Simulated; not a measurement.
## Notes on OsO$_{2}$

```
Os O
1.0
     4.54021    0.00000    0.00000
     0.00000    4.54021    0.00000
     0.00000    0.00000    2.98452
Os O
2 4
Direct
  0.00000 0.00000 0.00000
  0.50000 0.50000 0.50000
  0.30400 0.30400 0.00000
  0.69600 0.69600 0.00000
  0.80400 0.19600 0.50000
  0.19600 0.80400 0.50000
```

Method: PBE, with U_eff = 3.81 eV on Os d (all-electron-ortho-atomic projectors), spin-orbit coupling; PAW, plane waves to 420 eV, 4×4×6 Γ-centred mesh, fermi-dirac occupations (width 0.1 eV), atoms fixed.

The state carries no moments; the state need not be the lowest.

**Forces.** The largest is on O3 (and as large on other atoms): 0.75 eV/Å, components (-0.53, -0.53, 0.00). It makes 0° with the line to a nearest neighbour, Os1 at 1.95 Å, pointing towards it.
**Stress.** The pressure is 32.4 GPa (compression positive), so with the atoms held at these fractions the cell would first expand. The principal stresses 22.6, 22.6, 51.9 GPa differ, so its shape would change too.
**Electronic structure.** It is a metal, with about 0.92 states/eV a cell as the mean within 0.25 eV of the Fermi level, mostly Os d (63 %) and O p (35 %).
**Charges.** Bader charges in e: Os +2.03, O -1.01. In the mean Os gives up most and O takes most.

Origin: a known structure type with other elements, at an estimated volume, so it need not be a known compound. Caveats: started without moments under time reversal, so no moment could form; the k mesh is coarse if the cell is a metal; atoms or cell far from equilibrium.

Time and hardware: the run behind this (6 atoms in its input) took 59 s on 2 threads (processor not recorded). The program was a development build.
